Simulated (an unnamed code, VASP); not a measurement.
## InGaP2 in VASP and in the unnamed code

INCAR

```
SYSTEM = InGaP2
  PREC = Accurate
  ENCUT = 520
  EDIFF = 1E-7
  ISMEAR = -1
  SIGMA = 0.02
  LREAL = .FALSE.
  LASPH = .TRUE.
  NELM = 100
  ALGO = Normal
  ISIF = 2
  LWAVE = .FALSE.
  LCHARG = .TRUE.
  GGA = PE
  LELF = .TRUE.
  LVHAR = .TRUE.
  NBANDS = 26
```

Contents of KPOINTS:

```
regular mesh
0
G
  6 6 4
  0 0 0
```

The input POSCAR:

```
InGaP2
1.0
    3.8946115709      0.0000000000      0.0000000000
    0.0000000000      3.8946115709      0.0000000000
    0.0000000000      0.0000000000      5.8592618313
Ga P In
1 2 1
Direct
    0.0000000000      0.0000000000      0.0000000000
    0.0000000000      0.5000000000      0.2284380712
    0.5000000000      0.0000000000      0.7715619288
    0.5000000000      0.5000000000      0.5000000000
```

Input for the unnamed code:

```yaml
crystal:
  lattice:
    - [3.8946115709, 0.0, 0.0]
    - [0.0, 3.8946115709, 0.0]
    - [0.0, 0.0, 5.8592618313]
  atoms:
    - { symbol: Ga, position: [0.0, 0.0, 0.0] }
    - { symbol: P, position: [0.0, 0.5, 0.2284380712] }
    - { symbol: In, position: [0.5, 0.5, 0.5] }
    - { symbol: P, position: [0.5, 0.0, 0.7715619288] }
kpoints:
  mp_grid: { grid: [6, 6, 4] }
  band_path:
    path:
      - [0.0, 0.0, 0.0]
      - [0.0, 0.5, 0.0]
      - [0.5, 0.5, 0.0]
      - [0.0, 0.0, 0.5]
      - [0.0, 0.5, 0.5]
      - [0.5, 0.5, 0.5]
    npoints: 1
hamiltonian:
  xc: pbe
scf:
  occupations: { method: fermi_dirac, width: 0.02 }
  n_extra_bands: 5
output:
  forces: true
  stress: true
  eigenvalues: true
```

Change from the starting cell: epitaxial_xy strain -2.7%.

Alike in both runs: task single point; functional PBE; k mesh 6 × 6 × 4; occupations fermi-dirac, width 0.02 eV; no spin polarisation.

|  | VASP | unnamed code |
| --- | --- | --- |
| version | VASP 6.6.1 | unnamed code |
| potentials or method | VASP PAW PBE potentials, release 64 (Ga_d, P, In_d) | plane waves, PAW |
| plane-wave cutoff (eV) | 520 | 420 |
| valence electrons in the cell | 36 | 36 |

VASP gave:

```
gap on the k mesh at the Fermi level (eV)       : 1.01
pressure (GPa)                                  : 4.3
largest component of the traceless stress (GPa) : 2.15
rms of the force components (eV/Å)              : 0.009
```

Task: Which values does the unnamed code return?

Result: gap on the k mesh at the Fermi level (eV): 1.02; pressure (GPa): 4.3; largest component of the traceless stress (GPa): 2.15; rms of the force components (eV/Å): 0.008.

Caveats: spin-orbit coupling is left out, which moves the levels of the heavy elements. A k mesh can miss the band edges.

Cost of the runs:

|  | VASP | unnamed code |
| --- | --- | --- |
| wall time | not given | 2.1 s |
| run on | 1 core | 4 threads |
| processor | Intel Xeon 6975P-C (Granite Rapids) | Arm Neoverse V2 |
| launch command | `mpirun -np 1 vasp_std > vasp.out` | `dft run input.yaml --threads 4 --pin off --max-ram 3686MiB --backend cpu --events-out ev --progress --plain --runs-dir out` |

Each time is that of a single run on a host shared with other jobs, which can slow it. A run may also have computed things that aren't shown. The unnamed code was a development build. These times show the scale of the cost.
